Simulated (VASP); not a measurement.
# Y₄N₅: relaxation of the atoms, by relaxation method

Y₄N₅, slab, 9 atoms in the cell. PBE, relaxation of the atoms; PAW potentials N, Y_sv (PBE set).

| Relaxation method | Ionic steps | Electronic steps | Largest force left (eV/Å) | Time (s) |
|---|---|---|---|---|
| conjugate gradient, POTIM 0.5 | 19 | 391 | 0.0182 | 700 |
| quasi-Newton, POTIM 0.5 | 13 | 298 | 0.0187 | 451 |
| damped dynamics, POTIM 0.2, SMASS 0.4 | 27 | 528 | 0.0162 | 859 |

## Input of the first row

INCAR:
```
SYSTEM = Y4N5
PREC = Normal
ENCUT = 500
EDIFF = 1E-6
ISMEAR = 1
SIGMA = 0.1
LREAL = .False.
LASPH = .True.
NELM = 100
ALGO = Normal
LWAVE = .False.
LCHARG = .False.
IBRION = 2
NSW = 150
ISIF = 2
EDIFFG = -0.02
POTIM = 0.5
KPAR = 8
```

KPOINTS:
```
k-points
0
Gamma
  8 8 1
```

POSCAR:
```
Y4N5
1.0
    3.4485597718      0.0000000000      0.0000000000
   -1.7242798859      2.9865403689      0.0000000000
    0.0000000000      0.0000000000     26.2629490514
N Y
5 4
Selective dynamics
Direct
    0.3333330000      0.6666670000      0.2855730000  F F F
    0.0000000000      0.0000000000      0.3927870000  F F F
    0.6626200000      0.3468140000      0.5009620000  T T T
    0.3395720000      0.6673260000      0.6086560000  T T T
   -0.0166850000     -0.0037790000      0.7131550000  T T T
    0.6666670000      0.3333330000      0.3391800000  F F F
    0.3333330000      0.6666670000      0.4463930000  F F F
    0.0094730000      0.0300200000      0.5562620000  T T T
    0.5902880000      0.2895120000      0.6603590000  T T T
```

Commands:
```
cat potpaw_PBE.64/N/POTCAR potpaw_PBE.64/Y_sv/POTCAR > POTCAR
mpirun -np 8 vasp_std > vasp.out
```

Changes of the last row against the first:
```
- IBRION = 2
- POTIM = 0.5
+ IBRION = 3
+ POTIM = 0.2
+ SMASS = 0.4
```

VASP 6.6.1 took 700 s on 8 cores (Intel Xeon 6975P-C (Granite Rapids)), a shared host.
